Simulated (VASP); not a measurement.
VASP inputs for CsBr (zincblende)

INCAR

```
PREC = Accurate
ENCUT = 520
LCHARG = .FALSE.
NELM = 120
LWAVE = .FALSE.
GGA = PE
IBRION = -1
ISIF = 2
ISMEAR = -1
SIGMA = 0.02
EDIFF = 1E-7
NBANDS = 15
LREAL = .FALSE.
NSW = 0
LASPH = .TRUE.
```

KPOINTS

```
KPOINTS created by Atomic Simulation Environment
0
Gamma
6 6 6
0 0 0
```

KPOINTS_OPT

```
special points
6
Reciprocal
0.0000000000 0.0000000000 0.0000000000 1
0.5000000000 0.0000000000 0.5000000000 1
0.5000000000 0.2500000000 0.7500000000 1
0.3750000000 0.3750000000 0.7500000000 1
0.5000000000 0.5000000000 0.5000000000 1
0.6250000000 0.2500000000 0.6250000000 1
```

POSCAR

```
Cs Br
 1.0000000000000000
     0.0000000000000000    4.0917654565287211    4.0917654565287211
     4.0917654565287211    0.0000000000000000    4.0917654565287211
     4.0917654565287211    4.0917654565287211    0.0000000000000000
 Cs  Br
   1   1
Cartesian
  0.0000000000000000  0.0000000000000000 -0.0000000000000000
  2.0458827282643606  2.0458827282643606  2.0458827282643606
```

VASP ran with the recommended PBE PAW datasets (16 valence electrons in the cell).

Q: What does this run give?

A: gap between bands v and c 3.97 eV; least direct gap 4.15 eV; pressure 0.0 GPa.

Band v is the last that the valence electrons fill when counted band by band, and c is the next. Levels in eV from the top of v:

| point | v−1 | v | c | c+1 |
| --- | --- | --- | --- | --- |
| Γ | -0.19 | -0.19 | 3.97 | 7.12 |
| X | 0.00 | 0.00 | 5.55 | 5.98 |
| W | -0.11 | 0.00 | 5.57 | 5.99 |
| K | -0.05 | -0.03 | 5.56 | 6.10 |
| L | -0.10 | -0.10 | 5.75 | 6.18 |

The PBE single point behind this (2 atoms in its input) took 63 s of wall time on one MPI rank of Intel Xeon Platinum 8488C. Command: `mpirun -np 1 vasp_std`. The host was shared with other jobs.
